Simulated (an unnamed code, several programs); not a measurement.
An ordered 4-atom cell of LiTlTe₂ on the wurtzite lattice (P3m1), relaxed with r2SCAN in the unnamed code (plane waves, PAW): space group P3m1 (No. 156), trigonal; a = 4.608 Å, c = 7.466 Å in the conventional setting, 34.32 Å³ an atom. Li is surrounded by 4 Te at 2.70–2.93 Å; Tl is surrounded by 4 Te at 2.76–2.97 Å; Te is surrounded by 1 Li at 2.93 Å and 3 Tl at 2.97 Å; Te is surrounded by 3 Li at 2.70 Å and 1 Tl at 2.76 Å. The cell was then scaled with its shape and fractional coordinates held, which makes it stiffer than a relaxed compression. The structure was generated, not taken from experiment, and needn't be the ground state; spin polarisation is off.

| V (Å³/atom) | E (meV/atom) |
| --- | --- |
| 32.260 | 12.81 |
| 33.290 | 3.01 |
| 34.319 | 0.00 |
| 36.378 | 10.14 |

Task: Pass a cubic E = c₀ + c₁u + c₂u² + c₃u³, with u = V − 34.062 Å³, through these points.

Result: c₀ = 0.17, c₁ = -1.394, c₂ = 2.830, c₃ = -0.1598 (meV and Å³).

Task: Where is the minimum, and what bulk modulus follows?

Result: dE/du = 0 at u = +0.252, so V₀ = 34.31 Å³. B = V₀ d²E/dV² = 34.31 × (2c₂ + 6c₃u) = 34.31 × 5.419 = 186 meV/Å³, and 1 meV/Å³ is 0.16022 GPa: 30 GPa. A third-order Birch-Murnaghan fit to all five points gives 34.32 Å³ and 29 GPa.

Task: Predict the energy and the pressure at the withheld volume, 35.349 Å³.

Result: With u = +1.287: E ≈ 2.72 meV and P = −dE/dV ≈ -0.82 GPa. The run gives 2.68 meV and, from its stress, -0.81 GPa.

Run times: 5 of the runs behind this (r2SCAN single point; inputs of 4 atoms) took 8.9 to 10 s of wall time each (median 9.7 s), on 2 threads of Arm Neoverse V1. Launch command: `dft run input.yaml --threads 2 --pin off --max-ram 2764MiB --backend cpu --events-out ev --progress --plain --runs-dir out`. The hosts were shared, so the times are rough. The unnamed code was a development build.
